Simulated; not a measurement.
Suppose AlCu takes space group R-3m (No. 166), with Al on 6c; Cu on 6c. Recipe of this trial structure of AlCu: ordered superstructure of diamond (sublattice all; occupants of the shared sites, in ratio, Al: 2, Cu: 2).

The calculation used DFT PBE, scalar-relativistic, plane waves, PAW. Cutoff 420 eV, Γ-centred mesh, Gaussian smearing, no spin polarisation.

Energies over the elements count from the elements' standard structures at the same level, with no fitted energy shifts.

Q: Give the relaxed lattice parameters and positions.

A:

Space group R-3m:H (No. 166). a = 2.708 Å, b = 2.708 Å, c = 28.110 Å, α = 90.00°, β = 90.00°, γ = 120.00°
```json
{"atom": "Al", "site": "6c", "symmetry": "3m", "x": "0.6667", "y": "0.3333", "z": "0.7838"}
{"atom": "Cu", "site": "6c", "symmetry": "3m", "x": "0.0000", "y": "0.0000", "z": "0.9568"}
```

Around Al lie 3 Cu at 2.60 Å and 7 Al at 2.71–2.78 Å; Cu is surrounded by 1 Cu at 2.43 Å, 3 Al at 2.60 Å and 6 Cu at 2.71 Å. Another local minimum with the same sites may exist.

Q: Where does its energy lie, and is it a metal?

A: The formation energy is +0.11 eV/atom and the gap on the 18×18×18 mesh of the 4-atom cell is 0 eV (a metal). A positive value: parting into the elements would lower its energy.

The last run used Gaussian smearing of 0.10 eV. A structure relaxed within its symmetry needn't be a true minimum.

Wall time of the runs with 4 atoms in the input, where recorded: PBE single point, 7.8 s; PBE cell relaxation (2 runs), 3 to 12 min each. They ran on one thread of Arm Neoverse N1. Launch command: `dft run input.yaml --threads 1 --pin off --max-ram 2560MiB --backend cpu --events-out ev --progress --plain --runs-dir out`. This isn't a like-for-like benchmark. The hosts were shared, so the times are rough. The program was a development build.
